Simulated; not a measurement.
Kick test of a cell of Ti₄N₃O

The cell was found from a structure generator's guess, not taken from experiment.

The calculation used DFT PBE, scalar-relativistic, plane waves, PAW. Settings: cutoff 420 eV, Γ-centred mesh 12×12×6 on the computed 8-atom cell, Gaussian smearing of 0.10 eV; no spin polarisation.

The cell below (8 atoms, space group P4/mmm (No. 123)) is relaxed within its symmetry.

```yaml
crystal:
  lattice:
    - [3.01115, 0.00000, 0.00000]
    - [0.00000, 3.01115, 0.00000]
    - [0.00000, 0.00000, 8.51990]
  atoms:
    - { symbol: Ti, position: [0.00000, 0.00000, 0.00000] }
    - { symbol: Ti, position: [0.50000, 0.50000, 0.25994] }
    - { symbol: Ti, position: [0.00000, 0.00000, 0.50000] }
    - { symbol: Ti, position: [0.50000, 0.50000, 0.74006] }
    - { symbol: N, position: [0.00000, 0.00000, 0.24834] }
    - { symbol: N, position: [0.50000, 0.50000, 0.50000] }
    - { symbol: N, position: [0.00000, 0.00000, 0.75166] }
    - { symbol: O, position: [0.50000, 0.50000, 0.00000] }
```

For the test it was strained at random (σ = 1.5 % a component), the atoms were moved at random (σ = 0.10 Å), and all was relaxed again on a coarse 8×8×4 mesh (in the run’s order of axes) with 0.20 eV smearing, with no symmetry imposed.

**Question.** Does it come back?

**Answer.** It returns, within 1 meV/atom of the unmoved cell on that mesh and with the same symmetry when read at 0.1 Å (P2/m at 0.01 Å, so small strains and shifts remain). So it is stable against the distortions that fit this cell and that this random move excites. Modes that don't fit the cell aren't tested.

Wall-clock times with 8 atoms in the input, where recorded: PBE single point, 10 s; PBE cell relaxation (2 runs), 3 to 4.4 min each. They ran on one thread of Intel Xeon at 2.7 GHz. Launch command: `dft run input.yaml --threads 1 --pin off --max-ram 2560MiB --backend cpu --events-out ev --progress --plain --runs-dir out`. This isn't a like-for-like benchmark. The hosts were shared, so the times are rough. The program was a development build.
